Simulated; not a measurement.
KTe single point

input.yaml

```yaml
crystal:
  lattice:
    - [0.0, 3.336701, 3.336701]
    - [3.336701, 0.0, 3.336701]
    - [3.336701, 3.336701, 0.0]
  atoms:
    - { symbol: K, position: [0.0, 0.0, 0.0] }
    - { symbol: Te, position: [0.5, 0.5, 0.5] }
  symmetry: { tolerance: 0.0003 }
kpoints:
  mp_grid: { grid: [7, 7, 7], shift: [0, 0, 0] }
  band_path:
    path:
      - [0.0, 0.0, 0.0]
      - [0.5, 0.0, 0.5]
      - [0.625, 0.25, 0.625]
      - [0.375, 0.375, 0.75]
      - [0.0, 0.0, 0.0]
      - [0.5, 0.5, 0.5]
      - [0.5, 0.25, 0.75]
      - [0.5, 0.0, 0.5]
    npoints: 8
magnetization:
  spin_polarized: false
scf:
  occupations: { method: methfessel_paxton, width: 0.0203 }
  lower_state_search: "off"
  max_iter: 200
hamiltonian:
  pseudopotentials: { kind: paw }
  xc: pbesol
basis:
  ecutwfc: 420
  fft_grid_basis: typed
output:
  forces: true
  stress: true
  eigenvalues: true
  bader: true
  populations: true
  elf: true
  write_potential: true
  volumetric_format: npy
  dos:
    e_range: [-12, 8]
    de: 0.05
    projected: { site_lists: { K: [K], Te: [Te] } }
checkpoint:
  read: saved_state
```

The saved state is an earlier solution for the same cell, perhaps on another mesh. 

Output (shortened):

```
Pseudopotentials: kind: paw
Pseudopotential: K, paw, valence charge 9, recommended cutoff 420 eV (normal), K.paw
Pseudopotential: Te, paw, valence charge 16, recommended cutoff 420 eV (normal), Te.paw
Functional definition: PBEsol
  exchange = pbesol_x
  correlation = pbesol_c
Crystal: 2 atoms, lattice volume = 74.299 Å³
Basis set: ecut = 420 eV, 1459 PW (Γ), exchange–correlation on 64×64×64 points (8 copies of the dense FFT grid, shifted against one another)
Bands: 17, of which v1, the nominal top of the filled ones, is band 13 counted from 1 (12 counted from 0)
Symmetry: 48 space group operations
Space group: Fm-3m (ITA 225), of the structure as read, at distance tolerance 1.3e-3 Å
k-points: 20 of 343
Initial density: read from a saved state, or passed on in memory by an earlier SCF of this step, an earlier step, the calling program or the single point that the run made first
Functional: x = pbesol(κ = 0.804, μ = 0.1235), c = pbesol(β = 0.046)
SCF iter   1: F=—  Δρ=2.18e-4  dr2=3.88e-5
SCF iter   2: F=—  S|Δr|=    0.00e0  Δρ=1.14e-4  dr2=9.75e-6
SCF iter   3: F=—  S|Δr|=    0.00e0  Δρ=2.68e-5  dr2=7.52e-7
SCF iter   4: F=-8418.1233 eV  S|Δr|=    0.00e0  Δρ=3.72e-6  dr2=4.79e-9
Free energy (F): -8418.1233 eV
Harris-Foulkes:  -8418.1233 eV  (|F-HF|=4.44e-9)
Internal energy: -8418.1226 eV  (E = F + TS)
E sigma→0 (E₀):  -8418.1231 eV
Entropy (-TS):   -0.0006 eV (-0.317 meV/atom)
Fermi energy:    4.1182 eV
--- Per-component energies (eV) ---
  E_band       = -399.4972
  E_kinetic    = 435.8165
  E_local      = -2039.4713  (includes V_loc(G=0)·N_el)
  E_nonlocal   = -293.8265
  E_hartree    = 1087.8585
  E_xc         = -256.5650
  E_vxc        = -267.4920  (∫ρ·V_xc dr)
  E_paw        = -5346.8362  (= ΣΔE_a)
  E_vpaw       = -410.2397  (= ΣTr[D̂ρ^β])
  E_aug_tail   = -0.0002  (compensation charges beyond the density's cutoff)
  E_ewald      = -2005.5813
  E_core_change = 0.4827  (= ΣΔE_core)
  E_smearing   = -0.0006  (= −TS)
--- Stress (GPa, compression-positive) ---
        1.9603       0.0000       0.0000
        0.0000       1.9603       0.0000
        0.0000       0.0000       1.9603
  P = ⅓ Tr σ = 1.9603 GPa (19.603 kbar)
--- Bader charges: 2 sites ---
  site symbol  charge [e]  shift [e]
     0      K      0.7143     0.0000
     1     Te     -0.7143     0.0000
```

Origin: a known structure type with other elements, at an estimated volume, so it need not be a known compound. Caveats: many states at the Fermi level without spin polarisation, so a magnetic state may lie lower.

The run behind this (2 atoms in its input) took 11 s (wall time) on one thread (processor not recorded). The program was a development build.
